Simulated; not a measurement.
A relaxed cell of Be2CdS3 is given with its symmetry left out. The cell was found from a structure generator's guess, not taken from experiment.

All numbers below come from an electronic-structure code, DFT PBE, scalar-relativistic, plane waves, PAW. Cutoff 420 eV, Γ-centred mesh, Gaussian smearing, no spin polarisation.

```
Be Cd S
1.0
     5.59507    0.00000    0.00000
    -2.79754    4.84548    0.00000
     0.00000    0.00000    4.17461
Be Cd S
2 1 3
Direct
  0.66667 0.33333 0.00000
  0.66667 0.33333 0.50000
  0.00000 0.00000 0.00000
  0.18385 0.81615 0.50000
  0.18385 0.36770 0.50000
  0.63230 0.81615 0.50000
```

Energies over the elements count from the elements' standard structures at the same level, with no fitted energy shifts.

Problem. Find its symmetry and describe it.

Solution. P-6m2 (No. 187). Conventional cell: a = 5.595 Å, c = 4.175 Å. Be on its first site has 2 Be at 2.09 Å and 3 Cd at 3.23 Å; Be on its second site has 2 Be at 2.09 Å and 6 S at 2.80 Å; around Cd lie 6 S at 2.74 Å and 3 Be at 3.23 Å; S is surrounded by 2 S at 2.51 Å, 2 Cd at 2.74 Å, 2 Be at 2.80 Å and 2 S at 3.09 Å.

Problem. How far does it lie from the elements in energy?

Solution. +0.73 eV/atom. The separate elements lie lower, so it is unstable against them.

Problem. Is it a metal?

Solution. Yes, bands cross the Fermi level on the 12×12×10 mesh.

The last run used a 12×12×10 mesh (in the run's order of axes) for its 6-atom cell and Gaussian smearing of 0.10 eV. The cell is a metal run without spin; a magnetic state may lie lower. The reference form of S is held partly by dispersion forces, which this level lacks. A structure relaxed within its symmetry needn't be a true minimum. Another cell of Be2CdS3 relaxed alike, in Cmc2_1, lies 1.56 eV/atom lower, so this cell isn't the stable form at this level.

Wall time of the runs, where recorded: PBE single point (6 atoms), 3.6 s; PBE cell relaxation (3 runs, 6 to 12 atoms), 41 s to 1.7 min each. They ran on one thread of Intel Xeon Platinum 8488C (Sapphire Rapids). Launch command: `dft run input.yaml --threads 1 --pin off --max-ram 2560MiB --backend cpu --events-out ev --progress --plain --runs-dir out`. This isn't a like-for-like benchmark. The hosts were shared, and the program was a development build.
